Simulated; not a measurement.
The cell is CuI (honeycomb monolayer); cell and atoms were relaxed with r2SCAN. In-plane lattice: a = 4.341 Å, b = 4.341 Å, γ = 120.0°; thickness between the outer nuclei 0.00 Å. Cu has 3 I at 2.51 Å; I has 3 Cu at 2.51 Å.

```xyz
2
Lattice="4.3407 0.0000 0.0000 -2.1703 3.7591 0.0000 0.0000 0.0000 24.6000" Properties=species:S:1:pos:R:3 pbc="T T F"
Cu    0.0000    2.5061    8.1990
I     2.1703    1.2530    8.2010
```
Periodic in the plane only; c spans the vacuum.

5 runs of the program on this cell differ in the functional (and in the settings that go with it). Levels are in eV from each run's valence top; v1 is the last filled band, c1 the first empty one.

Run A, mean stress 0.0 N/m (compression positive):

| point | v4 | v3 | v2 | v1 | c1 | c2 |
| --- | --- | --- | --- | --- | --- | --- |
| Γ | -1.75 | -1.67 | 0.00 | 0.00 | 1.92 | 4.60 |
| M | -1.78 | -1.56 | -1.39 | -1.05 | 3.24 | 3.88 |
| K | -1.83 | -1.70 | -1.55 | -0.92 | 4.05 | 5.42 |

Run B, mean stress +0.5 N/m (compression positive):

| point | v4 | v3 | v2 | v1 | c1 | c2 |
| --- | --- | --- | --- | --- | --- | --- |
| Γ | -1.73 | -1.64 | 0.00 | 0.00 | 1.47 | 4.20 |
| M | -1.75 | -1.54 | -1.37 | -1.00 | 2.91 | 3.58 |
| K | -1.80 | -1.70 | -1.53 | -0.86 | 3.73 | 5.03 |

Run C, mean stress +0.6 N/m (compression positive):

| point | v4 | v3 | v2 | v1 | c1 | c2 |
| --- | --- | --- | --- | --- | --- | --- |
| Γ | -2.52 | -2.39 | 0.00 | 0.00 | 3.69 | 5.81 |
| M | -2.54 | -2.21 | -1.69 | -1.27 | 5.06 | 5.54 |
| K | -2.58 | -2.38 | -2.19 | -1.11 | 5.77 | 7.40 |

Run D, mean stress +0.3 N/m (compression positive):

| point | v4 | v3 | v2 | v1 | c1 | c2 |
| --- | --- | --- | --- | --- | --- | --- |
| Γ | -2.53 | -2.41 | 0.00 | 0.00 | 4.01 | 6.09 |
| M | -2.55 | -2.22 | -1.71 | -1.31 | 5.30 | 5.76 |
| K | -2.60 | -2.38 | -2.20 | -1.15 | 6.01 | 7.69 |

Run E, mean stress -1.5 N/m (compression positive):

| point | v4 | v3 | v2 | v1 | c1 | c2 |
| --- | --- | --- | --- | --- | --- | --- |
| Γ | -1.77 | -1.68 | 0.00 | 0.00 | 1.35 | 4.47 |
| M | -1.79 | -1.57 | -1.40 | -0.99 | 2.84 | 3.58 |
| K | -1.84 | -1.75 | -1.56 | -0.84 | 3.73 | 5.02 |

**Question.** Match the runs to LDA, PBE, r2SCAN, PBE0, r2SCAN0.

**Answer.** A is r2SCAN, B is PBE, C is PBE0, D is r2SCAN0, E is LDA. In order of the gap: LDA 1.35, PBE 1.47, r2SCAN 1.92, PBE0 3.69, r2SCAN0 4.01 eV. The stress vanishes for r2SCAN, which relaxed the cell.

Spin-unpolarised throughout. Whether this structure exists isn't addressed.

Spin-orbit coupling is left out, which matters wherever the heavy atoms make up the band edges.

The stress of a hybrid is loosely converged in these runs.

The meshes of the hybrids are coarse, so their gaps aren't converged to the digits shown.

Wall time of the runs with 2 atoms in the input: LDA single point, 9.1 s on 2 threads; PBE relaxation, 11 s on one NVIDIA H100 GPU, with 2 threads; PBE band structure, 12 s on 2 threads; r2SCAN relaxation, 13 s on one NVIDIA H100 GPU, with 2 threads; r2SCAN single point, 19 s on 2 threads; PBE0 single point, 26 s on one NVIDIA H100 GPU, with 2 threads; r2SCAN0 single point, 30 s on one NVIDIA H100 GPU, with 2 threads. They ran on 2 threads of AMD EPYC 7R13 (Zen 3), plus one NVIDIA H100 GPU for 4 of the runs. The times give a sense of scale, and aren't a controlled comparison. The hosts were shared, so the times are rough. The program was a development build.
